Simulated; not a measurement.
# Ti2CS: a trial structure relaxed, part 2 of 2

Aim: relax Ti2CS from this start, LaMg2Ni type (Cmcm, No. 63), and see where it ends.

DFT PBE, scalar-relativistic, plane waves, PAW. The steps go on from the part before.

## Step 4: Relaxing cell and atoms

Input file input.yaml:

```yaml
crystal:
  lattice:
    - [1.5556467162, -6.0810261746, 0.0]
    - [1.5556467162, 6.0810261746, 0.0]
    - [0.0, 0.0, 6.0065762508]
  atoms:
    - { symbol: Ti, position: [0.8773466219, 0.1226533781, 0.4673389086] }
    - { symbol: Ti, position: [0.1226533781, 0.8773466219, 0.9673389086] }
    - { symbol: Ti, position: [0.1226533781, 0.8773466219, 0.5326610914] }
    - { symbol: Ti, position: [0.8773466219, 0.1226533781, 0.0326610914] }
    - { symbol: C, position: [0.5787652586, 0.4212347414, 0.75] }
    - { symbol: C, position: [0.4212347414, 0.5787652586, 0.25] }
    - { symbol: S, position: [0.2953480076, 0.7046519924, 0.75] }
    - { symbol: S, position: [0.7046519924, 0.2953480076, 0.25] }
basis:
  ecutwfc: 420
kpoints:
  mp_grid: { grid: [12, 12, 6] }
hamiltonian:
  xc: pbe
scf:
  occupations: { method: gaussian, width: 0.1 }
output:
  forces: true
  stress: true
  eigenvalues: true
relax:
  adjacent_minimum: "off"
  f_tol: 0.01
  max_steps: 80
  cell: { stress_tol: 0.05 }
```

Run with:

```console
> dft run input.yaml --threads 1 --pin off --max-ram 2560MiB --backend cpu --events-out ev --progress --plain --runs-dir out
```

What it wrote:

```text
Warning: RAYON_NUM_THREADS=1 ignored (pool sized by the plan → 1); use --threads N
basis.fft_grid_basis auto: the FFT boxes are laid along the combinations [[1, 1, 0], [0, 1, 0], [0, 0, 1]] of the cell's own vectors, 3.111, 6.277 and 6.007 Å long. The dense box has 24×45×45 points. Along the cell's own vectors, as sized, it would have 45×45×45, 1.88 times as many. Of the 8 symmetry operations that the crystal satisfies within crystal.symmetry.tolerance (time reversal apart; of a slab, those that keep its plane) the dense box along the cell's own vectors carries 8, and the one as laid loses 4 of those. basis.fft_grid_basis: typed keeps the cell's own vectors: state it where this run's energies or levels are differenced outside the engine with another run's, or held beside a run that keeps those vectors.
Engine: dft, aarch64-unknown-linux-gnu
Pseudopotentials: kind: paw
Pseudopotential: Ti, paw, valence charge 12, recommended cutoff 420 eV (normal), Ti.paw
Pseudopotential: C, paw, valence charge 4, recommended cutoff 420 eV (normal), C.paw
Pseudopotential: S, paw, valence charge 6, recommended cutoff 420 eV (normal), S.paw
Functional definition: PBE
  parameter kappa = 0.804
  parameter beta = 0.06672455060314922
  exchange = pbe_x(kappa = kappa, mu = beta*pi^2/3)
  correlation = pbe_c(beta = beta)
Crystal: 8 atoms, lattice volume = 113.644 Å³
Basis set: ecut = 420 eV, 2249 PW (Γ), FFT grids on a1+a2, a2, a3, exchange–correlation on 48×90×90 points (8 copies of the dense FFT grid, shifted against one another)
Bands: 42, of which v1, the nominal top of the filled ones, is band 34 counted from 1 (33 counted from 0)
Symmetry: 8 space group operations
Space group: Cmcm (ITA 63), of the structure as read, at distance tolerance 4.8e-5 Å
k-points: 172 of 864
Non-local potential: Ti, projectors of the file, l = 0: 3, l = 1: 2, l = 2: 3, l = 3: 1
Non-local potential: C, projectors of the file, l = 0: 2, l = 1: 2, l = 2: 1
Non-local potential: S, projectors of the file, l = 0: 2, l = 1: 2, l = 2: 2
PAW form: soft (Blöchl's): semilocal exchange-correlation on the pseudo side does not see the compensation charge
PAW one-centre angular grid: Ti, 590 points (default); XC on 64 Gauss nodes
PAW one-centre angular grid: C, 110 points (default); XC on 64 Gauss nodes
PAW one-centre angular grid: S, 110 points (default); XC on 64 Gauss nodes
Initial density: superposition of atomic densities (neutral atoms: chi_scale 0, normalization atom), corrected by the library's trained network
Initial wavefunctions: pseudopotential atomic-orbital guess
Functional: x = pbe(κ = 0.804, μ = 0.2195149727645171), c = pbe(β = 0.06672455060314922)
SCF iter   1: F=—  HF=-12309.167630 eV  |F-HF|=—  |Δ(HF+E_count)|=         —  Δρ=6.39e-3  dr2=4.92e-2  ethr=1.77e-3  ⟨swp⟩=5.2  Hψ=28451  notcnv=0
preconditioner: auto → Kerker (q_TF=auto, 2.504 Å⁻¹)  [metal: Δε(μ)=0.001 eV  Ē_g=6.396 eV  σ=0.100 eV  W_gap=0.01  n_scr=32 (ndim 8)  ℏωp=20.9 eV  f_vac=0.000  D(μ)=3.81/eV (n_scr^D=32)]
SCF iter   2: F=—  HF=-12309.158568 eV  |F-HF|=—  |Δ(HF+E_count)|=   9.06e-3  Δρ=3.43e-3  dr2=1.42e-2  ethr=7.23e-5  ⟨swp⟩=1.2  Hψ=8641  notcnv=0  defer=1
SCF iter   3: F=—  HF=-12309.156449 eV  |F-HF|=—  |Δ(HF+E_count)|=   2.12e-3  Δρ=8.70e-4  dr2=1.54e-3  ethr=2.09e-5  ⟨swp⟩=2.2  Hψ=9183  notcnv=0  defer=1
SCF iter   4: F=—  HF=-12309.156242 eV  |F-HF|=—  |Δ(HF+E_count)|=   2.07e-4  Δρ=2.98e-4  dr2=1.39e-4  ethr=2.26e-6  ⟨swp⟩=2.0  Hψ=9156  notcnv=0  defer=1
SCF iter   5: F=—  HF=-12309.156227 eV  |F-HF|=—  |Δ(HF+E_count)|=   1.48e-5  Δρ=1.03e-4  dr2=1.19e-5  ethr=2.04e-7  ⟨swp⟩=2.5  Hψ=11471  notcnv=0  defer=1
SCF iter   6: F=—  HF=-12309.156138 eV  |F-HF|=—  |Δ(HF+E_count)|=   8.88e-5  Δρ=2.67e-5  dr2=8.94e-7  ethr=1.75e-8  ⟨swp⟩=3.0  Hψ=13660  notcnv=0  defer=1
SCF iter   7: F=-12309.156138 eV  HF=-12309.156138 eV  |F-HF|=4.26e-9  |Δ(HF+E_count)|=   2.05e-7  Δρ=6.63e-6  dr2=6.27e-8  ethr=1.47e-10  ⟨swp⟩=7.7  Hψ=30109  notcnv=0
SCF 1 converged in 7 iterations: F = -12309.156138 eV  dr2 = 6.27e-8
relax step   1: F+E_penalty+E_count = -12309.15613829 eV  Δ(F+E_penalty+E_count) = +0.000e0 eV  max|allowed force component| = 5.238e-2 eV/Å  Δτ_max = 0.0000 Å  P = -0.008 GPa  Ω = 113.644 Å³  (7 SCF iters, dr2 threshold 1.00e-7 eV, accepted)
Crystal: 8 atoms, lattice volume = 113.437 Å³
Basis set: ecut = 420 eV, 2253 PW (Γ), FFT grids on a1+a2, a2, a3, exchange–correlation on 48×90×90 points (8 copies of the dense FFT grid, shifted against one another)
Initial density: handed on by an earlier stage of this run
Initial wavefunctions: those handed on with the density
iter 1 solved again at ethr=1.11e-6 eV; its pass at ethr=3.10e-3 eV (dr2=7.57e-4 eV) is discarded
SCF iter   1: F=—  HF=-12309.157159 eV  |F-HF|=—  |Δ(HF+E_count)|=         —  Δρ=6.27e-4  dr2=7.60e-4  ethr=1.11e-6  ⟨swp⟩=2.0  Hψ=34253  notcnv=0
preconditioner: auto → Kerker (q_TF=auto, 2.505 Å⁻¹)  [metal: Δε(μ)=0.001 eV  Ē_g=6.384 eV  σ=0.100 eV  W_gap=0.01  n_scr=32 (ndim 8)  ℏωp=20.9 eV  f_vac=0.000  D(μ)=4.23/eV (n_scr^D=36)]
SCF iter   2: F=—  HF=-12309.157053 eV  |F-HF|=—  |Δ(HF+E_count)|=   1.06e-4  Δρ=3.50e-4  dr2=2.80e-4  ethr=1.11e-6  ⟨swp⟩=1.0  Hψ=7224  notcnv=0
SCF iter   3: F=—  HF=-12309.156983 eV  |F-HF|=—  |Δ(HF+E_count)|=   6.97e-5  Δρ=5.57e-5  dr2=1.34e-5  ethr=4.12e-7  ⟨swp⟩=2.0  Hψ=9519  notcnv=0
SCF iter   4: F=—  HF=-12309.156898 eV  |F-HF|=—  |Δ(HF+E_count)|=   8.50e-5  Δρ=2.34e-5  dr2=9.80e-7  ethr=1.97e-8  ⟨swp⟩=2.0  Hψ=9616  notcnv=0
iter 5 did not close the SCF: its close was put off for the readings that it lacked (scf_convergence_deferred on its scf_iter line)
SCF iter   5: F=-12309.156898 eV  HF=-12309.156898 eV  |F-HF|=4.54e-8  |Δ(HF+E_count)|=   9.35e-8  Δρ=7.17e-6  dr2=9.35e-8  ethr=1.44e-9  ⟨swp⟩=2.0  Hψ=9429  notcnv=0
SCF iter   6: F=-12309.156898 eV  HF=-12309.156898 eV  |F-HF|=1.34e-8  |Δ(HF+E_count)|=   7.81e-9  Δρ=3.13e-6  dr2=1.85e-8  ethr=1.37e-10  ⟨swp⟩=2.3  Hψ=24345  notcnv=0
SCF 2 converged in 6 iterations: F = -12309.156898 eV  dr2 = 1.85e-8
relax step   2: F+E_penalty+E_count = -12309.15689777 eV  Δ(F+E_penalty+E_count) = -7.595e-4 eV  max|allowed force component| = 2.218e-2 eV/Å  Δτ_max = 0.0025 Å  P = +0.044 GPa  Ω = 113.437 Å³  energy of the carried Pulay correction = +1.305e-4 eV  (6 SCF iters, dr2 threshold 1.92e-7 eV, accepted)
Crystal: 8 atoms, lattice volume = 113.476 Å³
iter 1 solved again at ethr=5.64e-7 eV; its pass at ethr=3.10e-3 eV (dr2=3.83e-4 eV) is discarded
SCF iter   1: F=—  HF=-12309.157126 eV  |F-HF|=—  |Δ(HF+E_count)|=         —  Δρ=5.13e-4  dr2=3.66e-4  ethr=5.64e-7  ⟨swp⟩=2.3  Hψ=29885  notcnv=0
preconditioner: auto → Kerker (q_TF=auto, 2.505 Å⁻¹)  [metal: Δε(μ)=0.001 eV  Ē_g=6.386 eV  σ=0.100 eV  W_gap=0.01  n_scr=32 (ndim 8)  ℏωp=20.9 eV  f_vac=0.000  D(μ)=4.24/eV (n_scr^D=36)]
SCF iter   2: F=—  HF=-12309.157084 eV  |F-HF|=—  |Δ(HF+E_count)|=   4.22e-5  Δρ=2.45e-4  dr2=8.47e-5  ethr=5.39e-7  ⟨swp⟩=2.0  Hψ=8517  notcnv=0
SCF iter   3: F=—  HF=-12309.156986 eV  |F-HF|=—  |Δ(HF+E_count)|=   9.81e-5  Δρ=5.74e-5  dr2=8.44e-6  ethr=1.25e-7  ⟨swp⟩=2.0  Hψ=9898  notcnv=0
SCF iter   4: F=—  HF=-12309.156970 eV  |F-HF|=—  |Δ(HF+E_count)|=   1.60e-5  Δρ=2.03e-5  dr2=8.36e-7  ethr=1.24e-8  ⟨swp⟩=2.0  Hψ=9082  notcnv=0
SCF iter   5: F=—  HF=-12309.156970 eV  |F-HF|=—  |Δ(HF+E_count)|=   1.57e-7  Δρ=6.48e-6  dr2=7.70e-8  ethr=1.23e-9  ⟨swp⟩=2.0  Hψ=9500  notcnv=0
SCF iter   6: F=-12309.156970 eV  HF=-12309.156970 eV  |F-HF|=1.41e-9  |Δ(HF+E_count)|=   4.63e-9  Δρ=1.59e-6  dr2=3.76e-9  ethr=4.52e-11  ⟨swp⟩=4.4  Hψ=22874  notcnv=0
SCF 3 converged in 6 iterations: F = -12309.156970 eV  dr2 = 3.76e-9
relax step   3: F+E_penalty+E_count = -12309.15696964 eV  Δ(F+E_penalty+E_count) = -7.187e-5 eV  max|allowed force component| = 6.285e-3 eV/Å  Δτ_max = 0.0037 Å  P = +0.015 GPa  Ω = 113.476 Å³  energy of the carried Pulay correction = +1.061e-4 eV  (6 SCF iters, dr2 threshold 3.08e-8 eV, accepted)
Initial wavefunctions: pseudopotential atomic-orbital guess (no wavefunctions were taken with the density)
iter 1 solved again at ethr=7.91e-8 eV; its pass at ethr=3.10e-3 eV (dr2=5.38e-5 eV) is discarded
SCF iter   1: F=—  HF=-12309.156959 eV  |F-HF|=—  |Δ(HF+E_count)|=         —  Δρ=1.97e-5  dr2=1.55e-8  ethr=7.91e-8  ⟨swp⟩=3.3  Hψ=45900  notcnv=0
preconditioner: auto → Kerker (q_TF=auto, 2.505 Å⁻¹)  [metal: Δε(μ)=0.002 eV  Ē_g=6.386 eV  σ=0.100 eV  W_gap=0.01  n_scr=32 (ndim 8)  ℏωp=20.9 eV  f_vac=0.000  D(μ)=4.24/eV (n_scr^D=36)]
SCF iter   2: F=—  HF=-12309.156878 eV  |F-HF|=—  |Δ(HF+E_count)|=   8.02e-5  Δρ=1.01e-5  dr2=5.33e-9  ethr=2.27e-11  ⟨swp⟩=2.9  Hψ=14350  notcnv=0
SCF iter   3: F=—  HF=-12309.156879 eV  |F-HF|=—  |Δ(HF+E_count)|=   5.61e-7  Δρ=9.90e-7  dr2=8.13e-10  ethr=7.84e-12  ⟨swp⟩=2.0  Hψ=9982  notcnv=0
SCF iter   4: F=—  HF=-12309.156879 eV  |F-HF|=—  |Δ(HF+E_count)|=   2.02e-9  Δρ=3.91e-7  dr2=1.59e-10  ethr=1.20e-12  ⟨swp⟩=2.0  Hψ=8701  notcnv=0
iter 5 did not close the SCF: its close was put off for the readings that it lacked (scf_convergence_deferred on its scf_iter line)
SCF iter   5: F=-12309.156879 eV  HF=-12309.156879 eV  |F-HF|=3.64e-12  |Δ(HF+E_count)|=  4.07e-10  Δρ=1.07e-7  dr2=3.23e-11  ethr=1.00e-12  ⟨swp⟩=1.0  Hψ=7224  notcnv=0
iter 6 did not close the SCF: its close was put off for the readings that it lacked (scf_convergence_deferred on its scf_iter line)
SCF iter   6: F=-12309.156879 eV  HF=-12309.156879 eV  |F-HF|=5.46e-12  |Δ(HF+E_count)|=  1.09e-11  Δρ=5.46e-8  dr2=3.56e-12  ethr=1.00e-12  ⟨swp⟩=1.0  Hψ=7224  notcnv=0
iter 7 did not close the SCF: its close was put off for the readings that it lacked (scf_convergence_deferred on its scf_iter line)
SCF iter   7: F=-12309.156879 eV  HF=-12309.156879 eV  |F-HF|=3.64e-12  |Δ(HF+E_count)|=    0.00e0  Δρ=2.05e-8  dr2=4.65e-13  ethr=1.00e-12  ⟨swp⟩=1.0  Hψ=7224  notcnv=0
iter 8 did not close the SCF: its close was put off for the readings that it lacked (scf_convergence_deferred on its scf_iter line)
SCF iter   8: F=-12309.156879 eV  HF=-12309.156879 eV  |F-HF|=1.82e-12  |Δ(HF+E_count)|=  1.82e-12  Δρ=4.45e-9  dr2=2.55e-14  ethr=1.00e-12  ⟨swp⟩=1.0  Hψ=7224  notcnv=0
SCF iter   9: F=-12309.156879 eV  HF=-12309.156879 eV  |F-HF|=1.82e-12  |Δ(HF+E_count)|=    0.00e0  Δρ=1.01e-9  dr2=1.25e-15  ethr=1.00e-12  ⟨swp⟩=1.8  Hψ=15585  notcnv=0
SCF 4 converged in 9 iterations: F = -12309.156879 eV  dr2 = 1.25e-15
relax step   4: F+E_penalty+E_count = -12309.15687895 eV  Δ(F+E_penalty+E_count) = +9.069e-5 eV  max|allowed force component| = 6.267e-3 eV/Å  Δτ_max = 0.0000 Å  P = +0.014 GPa  Ω = 113.476 Å³  stress off target by 3.71e-2 GPa  SCF on the basis re-selected at this cell (its energy is not comparable with the rows above)  (9 SCF iters)
basis re-selected at this cell: Δ(F+E_penalty+E_count) = +9.069e-5 eV, ΔP = -0.001 GPa vs the last step (what re-selecting the basis moved, of the pressure what is left beyond the Pulay correction that the steps carried, after the strain that the cell walked since its last selection, with what the two solves' SCF thresholds leave and, on support functions, any second-order correction that the steps lacked; it is no measure of the basis error at this ecutwfc). This SCF's stress stands 3.71e-2 GPa from its target on what of the cell is left free (relax.cell.stress_tol is 5.00e-2 GPa) and its largest allowed force component is 6.27e-3 eV/Å (relax.f_tol is 1.00e-2 eV/Å): within both
SCF converged after 9 iterations
Free energy (F): -12309.156879 eV
Harris-Foulkes:  -12309.156879 eV  (|F-HF|=1.82e-12)
Internal energy: -12309.135684 eV  (E = F + TS)
E sigma→0 (E₀):  -12309.146281 eV
Entropy (-TS):   -0.021195 eV (-2.649 meV/atom)
Fermi energy:    12.307852 eV
--- Per-component energies (eV) ---
  E_band       = -611.090698
  E_kinetic    = 1485.732972
  E_local      = -4071.367812  (includes V_loc(G=0)·N_el)
  E_nonlocal   = 141.413591
  E_hartree    = 1662.927978
  E_xc         = -684.338661
  E_vxc        = -787.539958  (∫ρ·V_xc dr)
  E_paw        = -5588.390406  (= ΣΔE_a)
  E_vpaw       = -705.185962  (= ΣTr[D̂ρ^β])
  E_aug_tail   = 0.000517  (compensation charges beyond the density's cutoff)
  E_ewald      = -5255.113862
  E_smearing   = -0.021195  (= −TS)
  E_closure    = 0.000000  (closes the sum)
  Σ components = -12309.156879   (vs F -12309.156879, Δ=0.00e0)
--- Forces (eV/Å), atoms counted from 1 ---
  atom   1  Ti     0.00000000    -0.00094218    -0.00626693
  atom   2  Ti    -0.00000000     0.00094218    -0.00626693
  atom   3  Ti    -0.00000000     0.00094218     0.00626693
  atom   4  Ti     0.00000000    -0.00094218     0.00626693
  atom   5  C      0.00000000     0.00607532     0.00000000
  atom   6  C     -0.00000000    -0.00607532    -0.00000000
  atom   7  S      0.00000000    -0.00341931    -0.00000000
  atom   8  S     -0.00000000     0.00341931     0.00000000
  max |Σ_I F_I| component: 3.47e-17 eV/Å
--- Stress (GPa, compression-positive) ---
        0.008166       0.000000       0.000000
        0.000000      -0.003468       0.000000
        0.000000       0.000000       0.037140
  P = ⅓ Tr σ = 0.0139 GPa (0.139 kbar)
--- Band table (eV; the first three rows and the last of 172) ---
  k-point 0: bands = ["-44.8425", "-44.8233", "-44.7717", "-44.7533", "-21.4179", "-21.3626", "-21.2975", "-21.2416", "-21.1347", "-21.1245", "-20.9714", "-20.9688", "-20.9015", "-20.8986", "-20.7825", "-20.7722", "-2.8286", "-1.9494", "2.4449", "2.4524", "5.1995", "6.2047", "6.6986", "7.4350", "9.0155", "9.1212", "9.2512", "9.4549", "10.5611", "10.5904", "10.6255", "10.8368", "11.6889", "12.0098", "12.1312", "12.2557", "13.4027", "13.5601", "13.6414", "13.7633", "14.1233", "14.2169"]
  k-point 1: bands = ["-44.8408", "-44.8239", "-44.7711", "-44.7550", "-21.4118", "-21.3591", "-21.2929", "-21.2354", "-21.1309", "-21.1258", "-20.9702", "-20.9679", "-20.9024", "-20.8999", "-20.7944", "-20.7850", "-2.7695", "-2.0052", "2.3799", "2.4244", "5.4909", "6.1723", "6.4790", "7.6751", "9.0987", "9.2226", "9.2699", "9.4402", "10.0132", "10.4823", "10.5211", "11.3115", "11.3134", "11.7393", "12.2199", "12.7336", "13.4686", "13.5278", "13.6259", "13.8380", "14.0082", "14.1665"]
  k-point 2: bands = ["-44.8364", "-44.8263", "-44.7689", "-44.7593", "-21.3963", "-21.3620", "-21.2714", "-21.2282", "-21.1257", "-21.1232", "-20.9676", "-20.9661", "-20.9042", "-20.9026", "-20.8193", "-20.8132", "-2.6070", "-2.1624", "2.2917", "2.3543", "6.0919", "6.2126", "6.2354", "7.7703", "9.1846", "9.2857", "9.3376", "9.5191", "9.7998", "10.1304", "10.2504", "10.6383", "11.7659", "11.7751", "12.4769", "13.2523", "13.4891", "13.5239", "13.5376", "13.7019", "13.9178", "13.9369"]
  k-point 171: bands = ["-44.8298", "-44.8298", "-44.7656", "-44.7656", "-21.3543", "-21.3543", "-21.2190", "-21.2190", "-21.1670", "-21.1670", "-20.9673", "-20.9673", "-20.9029", "-20.9029", "-20.8314", "-20.8314", "-2.3537", "-2.3537", "2.1027", "2.1027", "6.8098", "6.8098", "7.0725", "7.0725", "9.0365", "9.0365", "9.4259", "9.4259", "9.6158", "9.6158", "10.0914", "10.0914", "11.8535", "11.8535", "12.6725", "12.6725", "13.3489", "13.3489", "13.6558", "13.6558", "14.2694", "14.2694"]
--- Relaxed structure (3 steps of the walk, 3 accepted, 1 SCFs on fresh bases) ---
  F+E_penalty+E_count = -12309.15687895 eV   max|allowed force component| = 6.267e-3 eV/Å   (the final SCF, on the basis selected at the relaxed cell)
  cell:  # Å, volume = 113.4757 Å³
    - [1.5540723243765113, -6.071030697499603, 1.5640374157402646e-19]
    - [1.5540723243765113, 6.071030697499603, -1.564037415740257e-19]
    - [1.492677149088015e-33, -1.5448889261467474e-19, 6.0136663289283385]
  atoms:
    - { symbol: Ti, position: [0.8774499277766488, 0.12255007222335118, 0.467850511307219] }
    - { symbol: Ti, position: [0.12255007222335118, 0.8774499277766488, 0.9678505113072188] }
    - { symbol: Ti, position: [0.12255007222335118, 0.8774499277766488, 0.5321494886927808] }
    - { symbol: Ti, position: [0.8774499277766488, 0.12255007222335118, 0.03214948869278098] }
    - { symbol: C, position: [0.5790591778378097, 0.42094082216219036, 0.7499999999999998] }
    - { symbol: C, position: [0.42094082216219036, 0.5790591778378097, 0.24999999999999997] }
    - { symbol: S, position: [0.29565353512571385, 0.7043464648742861, 0.7499999999999998] }
    - { symbol: S, position: [0.7043464648742861, 0.29565353512571385, 0.24999999999999997] }
```

Wall time 4.2 min (1 thread of Arm Neoverse V1, shared host); peak memory 0.81 GiB.

Relaxation path:

```
step  E - E(step 1) (eV/cell)  largest force component (eV/Å)  pressure (GPa)  volume (Å³)
   1                   0.0000                          0.0524           -0.01       113.64
   2                  -0.0008                          0.0222            0.04       113.44
   3                  -0.0008                          0.0063            0.01       113.48
   4                  -0.0007                          0.0063            0.01       113.48
```

Step 1 is the start. Step 4 repeats the geometry before it on a plane-wave basis chosen anew for that cell, so its energy need not be comparable with the rows above.

Lengths and angles in the start's conventional setting:

|  | before | after | change |
| --- | --- | --- | --- |
| a (Å) | 3.111 | 3.108 | -0.1 % |
| b (Å) | 12.162 | 12.142 | -0.2 % |
| c (Å) | 6.007 | 6.014 | +0.1 % |
| volume (Å³/atom) | 14.21 | 14.18 | -0.1 % |
| shortest distance (Å) | 2.100 | 2.100 | 0.0 % |
| space group (0.01 Å) | Cmcm | Cmcm | same |

Forces and stress were held to the start's 8 operations: a distortion of lower symmetry was not tested.

## Step 5: Variant: xc_grid 1, xc revpbe

Input file input.yaml:

```yaml
crystal:
  lattice:
    - [1.5540723244, -6.0710306975, 0.0]
    - [1.5540723244, 6.0710306975, 0.0]
    - [0.0, 0.0, 6.0136663289]
  atoms:
    - { symbol: Ti, position: [0.8774499278, 0.1225500722, 0.4678505113] }
    - { symbol: Ti, position: [0.1225500722, 0.8774499278, 0.9678505113] }
    - { symbol: Ti, position: [0.1225500722, 0.8774499278, 0.5321494887] }
    - { symbol: Ti, position: [0.8774499278, 0.1225500722, 0.0321494887] }
    - { symbol: C, position: [0.5790591778, 0.4209408222, 0.75] }
    - { symbol: C, position: [0.4209408222, 0.5790591778, 0.25] }
    - { symbol: S, position: [0.2956535351, 0.7043464649, 0.75] }
    - { symbol: S, position: [0.7043464649, 0.2956535351, 0.25] }
basis:
  ecutwfc: 420
  xc_grid: 1
kpoints:
  mp_grid: { grid: [12, 12, 6] }
hamiltonian:
  xc: revpbe
scf:
  occupations: { method: gaussian, width: 0.1 }
output:
  forces: true
  eigenvalues: true
  stress: true
```

Run with:

```console
> dft run input.yaml --threads 1 --pin off --max-ram 2560MiB --backend cpu --events-out ev --progress --plain --runs-dir out
```

What it wrote, shortened:

```text
Warning: RAYON_NUM_THREADS=1 ignored (pool sized by the plan → 1); use --threads N
[...]
Pseudopotentials: kind: paw
Pseudopotential: Ti, paw, valence charge 12, recommended cutoff 420 eV (normal), Ti.paw
Pseudopotential: C, paw, valence charge 4, recommended cutoff 420 eV (normal), C.paw
Pseudopotential: S, paw, valence charge 6, recommended cutoff 420 eV (normal), S.paw
Functional definition: revPBE
[...]
Crystal: 8 atoms, lattice volume = 113.476 Å³
[...]
  atom   5  C     -0.00000000     0.07929205     0.00000000
  atom   6  C      0.00000000    -0.07929205    -0.00000000
  atom   7  S      0.00000000    -0.00984149    -0.00000000
  atom   8  S     -0.00000000     0.00984149     0.00000000
[...]
--- Stress (GPa, compression-positive) ---
        2.517076       0.000000      -0.000000
        0.000000       2.116149       0.000000
       -0.000000       0.000000       2.530524
  P = ⅓ Tr σ = 2.3879 GPa (23.879 kbar)
--- Band table (eV; the first three rows and the last of 172) ---
[...]
```

Wall time 58 s (1 thread of Arm Neoverse V1, shared host); peak memory 0.77 GiB.

| run | ending | energy change | pressure (GPa) | gap (eV) | force (eV/Å) | cycles | time |
| --- | --- | --- | --- | --- | --- | --- | --- |
| step 4 | converged | - | 0.0 | 0.00 | 0.01 | - | 4.2 min |
| variant | converged | not comparable | 2.4 | 0.00 | 0.08 | 8 | 58 s |

A change of functional puts the total energy on another scale; the pressure goes from 0.0 to 2.4 GPa and the largest force goes from 0.01 to 0.08 eV/Å. The numerical grids changed too.

## Step 6: Results

This closing draws on all 2 parts. Changes of volume or cell count from the first structure of part 1.

Formation energies count from the elements, computed with the same settings in runs not shown here.

```
                          quantity                                                                       value
               cell (conventional)  a = 3.108 Å, b = 12.142 Å, c = 6.014 Å, α = 90.00°, β = 90.00°, γ = 90.00°
                       space group                                                               Cmcm (No. 63)
                            volume                                                               14.18 Å³/atom
                   gap on the mesh                                                                none (metal)
formation energy from the elements                                                              -0.559 eV/atom
```

In words: The space group stayed Cmcm, and from the first guess the volume went from 13.21 to 14.18 Å³/atom. With -0.56 eV/atom it lies under the elements, which doesn't yet make it stable against other compounds of them.
